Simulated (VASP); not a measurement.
# GaN: parallel tempering

GaN, F-43m (no. 216), 32 atoms in the cell. PBE, parallel tempering; PAW potentials Ga, N (PBE set).

Ensemble: parallel tempering; Forces from: machine-learned force field; Force field trained on: 32 atoms, 2x2x2 mesh; Temperatures (K): 400, 420, 441, 463; Steps between swap attempts: 20.

## Input

01/INCAR:
```
ML_LMLFF = .TRUE.
ML_MODE = run
ML_OUTBLOCK = 10
IBRION = 0
ISYM = 0
ISIF = 2
NSW = 20000
POTIM = 1.0
MDALGO = 3
LANGEVIN_GAMMA = 10 10
RANDOM_SEED = 889321 0 0
IMAGES = 4
LTEMPER = .TRUE.
NTEMPER = 20
TEBEG = 400
TEEND = 400
```

02/INCAR:
```
ML_LMLFF = .TRUE.
ML_MODE = run
ML_OUTBLOCK = 10
IBRION = 0
ISYM = 0
ISIF = 2
NSW = 20000
POTIM = 1.0
MDALGO = 3
LANGEVIN_GAMMA = 10 10
RANDOM_SEED = 889322 0 0
IMAGES = 4
LTEMPER = .TRUE.
NTEMPER = 20
TEBEG = 420
TEEND = 420
```

03/INCAR:
```
ML_LMLFF = .TRUE.
ML_MODE = run
ML_OUTBLOCK = 10
IBRION = 0
ISYM = 0
ISIF = 2
NSW = 20000
POTIM = 1.0
MDALGO = 3
LANGEVIN_GAMMA = 10 10
RANDOM_SEED = 889323 0 0
IMAGES = 4
LTEMPER = .TRUE.
NTEMPER = 20
TEBEG = 441
TEEND = 441
```

04/INCAR:
```
ML_LMLFF = .TRUE.
ML_MODE = run
ML_OUTBLOCK = 10
IBRION = 0
ISYM = 0
ISIF = 2
NSW = 20000
POTIM = 1.0
MDALGO = 3
LANGEVIN_GAMMA = 10 10
RANDOM_SEED = 889324 0 0
IMAGES = 4
LTEMPER = .TRUE.
NTEMPER = 20
TEBEG = 463
TEEND = 463
```

INCAR:
```
ML_LMLFF = T
ML_MODE = run
ML_OUTBLOCK = 10
IBRION = 0
ISYM = 0
ISIF = 2
NSW = 20000
POTIM = 1.0
MDALGO = 3
LANGEVIN_GAMMA = 10 10
RANDOM_SEED = 889321 0 0
IMAGES = 4
LTEMPER = T
NTEMPER = 20
TEBEG = 400
TEEND = 400
```

KPOINTS:
```
k-points
0
Gamma
  1 1 1
```

01/POSCAR:
```
GaN
1.0
    0.0000000000      4.5070012150      4.5070012150
    4.5070012150      0.0000000000      4.5070012150
    9.0140024300      9.0140024300      0.0000000000
Ga N
16 16
Direct
    0.0000000000      0.0000000000      0.0000000000
    0.0000000000      0.0000000000      0.2500000000
    0.0000000000      0.0000000000      0.5000000000
    0.0000000000      0.0000000000      0.7500000000
    0.0000000000      0.5000000000      0.0000000000
    0.0000000000      0.5000000000      0.2500000000
    0.0000000000      0.5000000000      0.5000000000
    0.0000000000      0.5000000000      0.7500000000
    0.5000000000      0.0000000000      0.0000000000
    0.5000000000      0.0000000000      0.2500000000
    0.5000000000      0.0000000000      0.5000000000
    0.5000000000      0.0000000000      0.7500000000
    0.5000000000      0.5000000000      0.0000000000
    0.5000000000      0.5000000000      0.2500000000
    0.5000000000      0.5000000000      0.5000000000
    0.5000000000      0.5000000000      0.7500000000
    0.1250000000      0.1250000000      0.0625000000
    0.1250000000      0.1250000000      0.3125000000
    0.1250000000      0.1250000000      0.5625000000
    0.1250000000      0.1250000000      0.8125000000
    0.1250000000      0.6250000000      0.0625000000
    0.1250000000      0.6250000000      0.3125000000
    0.1250000000      0.6250000000      0.5625000000
    0.1250000000      0.6250000000      0.8125000000
    0.6250000000      0.1250000000      0.0625000000
    0.6250000000      0.1250000000      0.3125000000
    0.6250000000      0.1250000000      0.5625000000
    0.6250000000      0.1250000000      0.8125000000
    0.6250000000      0.6250000000      0.0625000000
    0.6250000000      0.6250000000      0.3125000000
    0.6250000000      0.6250000000      0.5625000000
    0.6250000000      0.6250000000      0.8125000000
```

02/POSCAR:
```
GaN
1.0
    0.0000000000      4.5070012150      4.5070012150
    4.5070012150      0.0000000000      4.5070012150
    9.0140024300      9.0140024300      0.0000000000
Ga N
16 16
Direct
    0.0000000000      0.0000000000      0.0000000000
    0.0000000000      0.0000000000      0.2500000000
    0.0000000000      0.0000000000      0.5000000000
    0.0000000000      0.0000000000      0.7500000000
    0.0000000000      0.5000000000      0.0000000000
    0.0000000000      0.5000000000      0.2500000000
    0.0000000000      0.5000000000      0.5000000000
    0.0000000000      0.5000000000      0.7500000000
    0.5000000000      0.0000000000      0.0000000000
    0.5000000000      0.0000000000      0.2500000000
    0.5000000000      0.0000000000      0.5000000000
    0.5000000000      0.0000000000      0.7500000000
    0.5000000000      0.5000000000      0.0000000000
    0.5000000000      0.5000000000      0.2500000000
    0.5000000000      0.5000000000      0.5000000000
    0.5000000000      0.5000000000      0.7500000000
    0.1250000000      0.1250000000      0.0625000000
    0.1250000000      0.1250000000      0.3125000000
    0.1250000000      0.1250000000      0.5625000000
    0.1250000000      0.1250000000      0.8125000000
    0.1250000000      0.6250000000      0.0625000000
    0.1250000000      0.6250000000      0.3125000000
    0.1250000000      0.6250000000      0.5625000000
    0.1250000000      0.6250000000      0.8125000000
    0.6250000000      0.1250000000      0.0625000000
    0.6250000000      0.1250000000      0.3125000000
    0.6250000000      0.1250000000      0.5625000000
    0.6250000000      0.1250000000      0.8125000000
    0.6250000000      0.6250000000      0.0625000000
    0.6250000000      0.6250000000      0.3125000000
    0.6250000000      0.6250000000      0.5625000000
    0.6250000000      0.6250000000      0.8125000000
```

03/POSCAR:
```
GaN
1.0
    0.0000000000      4.5070012150      4.5070012150
    4.5070012150      0.0000000000      4.5070012150
    9.0140024300      9.0140024300      0.0000000000
Ga N
16 16
Direct
    0.0000000000      0.0000000000      0.0000000000
    0.0000000000      0.0000000000      0.2500000000
    0.0000000000      0.0000000000      0.5000000000
    0.0000000000      0.0000000000      0.7500000000
    0.0000000000      0.5000000000      0.0000000000
    0.0000000000      0.5000000000      0.2500000000
    0.0000000000      0.5000000000      0.5000000000
    0.0000000000      0.5000000000      0.7500000000
    0.5000000000      0.0000000000      0.0000000000
    0.5000000000      0.0000000000      0.2500000000
    0.5000000000      0.0000000000      0.5000000000
    0.5000000000      0.0000000000      0.7500000000
    0.5000000000      0.5000000000      0.0000000000
    0.5000000000      0.5000000000      0.2500000000
    0.5000000000      0.5000000000      0.5000000000
    0.5000000000      0.5000000000      0.7500000000
    0.1250000000      0.1250000000      0.0625000000
    0.1250000000      0.1250000000      0.3125000000
    0.1250000000      0.1250000000      0.5625000000
    0.1250000000      0.1250000000      0.8125000000
    0.1250000000      0.6250000000      0.0625000000
    0.1250000000      0.6250000000      0.3125000000
    0.1250000000      0.6250000000      0.5625000000
    0.1250000000      0.6250000000      0.8125000000
    0.6250000000      0.1250000000      0.0625000000
    0.6250000000      0.1250000000      0.3125000000
    0.6250000000      0.1250000000      0.5625000000
    0.6250000000      0.1250000000      0.8125000000
    0.6250000000      0.6250000000      0.0625000000
    0.6250000000      0.6250000000      0.3125000000
    0.6250000000      0.6250000000      0.5625000000
    0.6250000000      0.6250000000      0.8125000000
```

04/POSCAR:
```
GaN
1.0
    0.0000000000      4.5070012150      4.5070012150
    4.5070012150      0.0000000000      4.5070012150
    9.0140024300      9.0140024300      0.0000000000
Ga N
16 16
Direct
    0.0000000000      0.0000000000      0.0000000000
    0.0000000000      0.0000000000      0.2500000000
    0.0000000000      0.0000000000      0.5000000000
    0.0000000000      0.0000000000      0.7500000000
    0.0000000000      0.5000000000      0.0000000000
    0.0000000000      0.5000000000      0.2500000000
    0.0000000000      0.5000000000      0.5000000000
    0.0000000000      0.5000000000      0.7500000000
    0.5000000000      0.0000000000      0.0000000000
    0.5000000000      0.0000000000      0.2500000000
    0.5000000000      0.0000000000      0.5000000000
    0.5000000000      0.0000000000      0.7500000000
    0.5000000000      0.5000000000      0.0000000000
    0.5000000000      0.5000000000      0.2500000000
    0.5000000000      0.5000000000      0.5000000000
    0.5000000000      0.5000000000      0.7500000000
    0.1250000000      0.1250000000      0.0625000000
    0.1250000000      0.1250000000      0.3125000000
    0.1250000000      0.1250000000      0.5625000000
    0.1250000000      0.1250000000      0.8125000000
    0.1250000000      0.6250000000      0.0625000000
    0.1250000000      0.6250000000      0.3125000000
    0.1250000000      0.6250000000      0.5625000000
    0.1250000000      0.6250000000      0.8125000000
    0.6250000000      0.1250000000      0.0625000000
    0.6250000000      0.1250000000      0.3125000000
    0.6250000000      0.1250000000      0.5625000000
    0.6250000000      0.1250000000      0.8125000000
    0.6250000000      0.6250000000      0.0625000000
    0.6250000000      0.6250000000      0.3125000000
    0.6250000000      0.6250000000      0.5625000000
    0.6250000000      0.6250000000      0.8125000000
```

Commands:
```
cat potpaw_PBE.64/Ga/POTCAR potpaw_PBE.64/N/POTCAR > POTCAR
cp ../ML_FF ML_FF
cp ../ML_FF 01/ML_FF
cp ../ML_FF 02/ML_FF
cp ../ML_FF 03/ML_FF
cp ../ML_FF 04/ML_FF
mpirun -np 8 vasp_std > vasp.out
```

## Result

- Force error on the training data (eV/Å): 0.013
- Energy error on the training data (eV/atom): 0.0002

Mean potential energy by target temperature, over all images (they swap their temperatures):

| Target temperature (K) | Mean potential energy (eV/atom) |
|---|---|
| 400 | -6.0126 |
| 420 | -6.0099 |
| 441 | -6.0079 |
| 463 | -6.0047 |

01/OSZICAR:
```
10 T=   204. E= -.19236631E+03 F= -.19321213E+03 E0= -.19321213E+03  EK= 0.84582E+00 SP= 0.00E+00 SK= 0.00E+00
     20 T=   285. E= -.19212259E+03 F= -.19330060E+03 E0= -.19330060E+03  EK= 0.11780E+01 SP= 0.00E+00 SK= 0.00E+00
[... electronic steps left out from here on, one line in 133 kept ...]
     30 T=   249. E= -.19203307E+03 F= -.19306473E+03 E0= -.19306473E+03  EK= 0.10317E+01 SP= 0.00E+00 SK= 0.00E+00
   1460 T=   613. E= -.18982647E+03 F= -.19236002E+03 E0= -.19236002E+03  EK= 0.25335E+01 SP= 0.00E+00 SK= 0.00E+00
   2880 T=   313. E= -.19111891E+03 F= -.19241350E+03 E0= -.19241350E+03  EK= 0.12946E+01 SP= 0.00E+00 SK= 0.00E+00
   4310 T=   549. E= -.18980017E+03 F= -.19206952E+03 E0= -.19206952E+03  EK= 0.22694E+01 SP= 0.00E+00 SK= 0.00E+00
   5730 T=   445. E= -.19059682E+03 F= -.19243780E+03 E0= -.19243780E+03  EK= 0.18410E+01 SP= 0.00E+00 SK= 0.00E+00
   7160 T=   521. E= -.19017109E+03 F= -.19232529E+03 E0= -.19232529E+03  EK= 0.21542E+01 SP= 0.00E+00 SK= 0.00E+00
   8580 T=   399. E= -.19059150E+03 F= -.19224246E+03 E0= -.19224246E+03  EK= 0.16510E+01 SP= 0.00E+00 SK= 0.00E+00
  10010 T=   524. E= -.18960476E+03 F= -.19177236E+03 E0= -.19177236E+03  EK= 0.21676E+01 SP= 0.00E+00 SK= 0.00E+00
  11440 T=   427. E= -.19031182E+03 F= -.19207834E+03 E0= -.19207834E+03  EK= 0.17665E+01 SP= 0.00E+00 SK= 0.00E+00
  12860 T=   358. E= -.19048517E+03 F= -.19196483E+03 E0= -.19196483E+03  EK= 0.14797E+01 SP= 0.00E+00 SK= 0.00E+00
  14290 T=   366. E= -.19060907E+03 F= -.19212206E+03 E0= -.19212206E+03  EK= 0.15130E+01 SP= 0.00E+00 SK= 0.00E+00
  15710 T=   385. E= -.19036302E+03 F= -.19195484E+03 E0= -.19195484E+03  EK= 0.15918E+01 SP= 0.00E+00 SK= 0.00E+00
  17140 T=   392. E= -.19020836E+03 F= -.19182856E+03 E0= -.19182856E+03  EK= 0.16202E+01 SP= 0.00E+00 SK= 0.00E+00
  18560 T=   504. E= -.19047535E+03 F= -.19255863E+03 E0= -.19255863E+03  EK= 0.20833E+01 SP= 0.00E+00 SK= 0.00E+00
  19990 T=   349. E= -.19109811E+03 F= -.19254061E+03 E0= -.19254061E+03  EK= 0.14425E+01 SP= 0.00E+00 SK= 0.00E+00
  20000 T=   378. E= -.19085737E+03 F= -.19241928E+03 E0= -.19241928E+03  EK= 0.15619E+01 SP= 0.00E+00 SK= 0.00E+00
```

Limits: the forces come from a machine-learned force field (ML_FF) trained on 32 atoms, 2x2x2 mesh in a run that isn't shown, not from a calculation at each step; the cell is only 5.2 Å across, so each atom moves in step with near copies of itself.

VASP 6.6.1 took 30 s on 8 cores (AMD EPYC 9R45 (Zen 5)), a shared host.
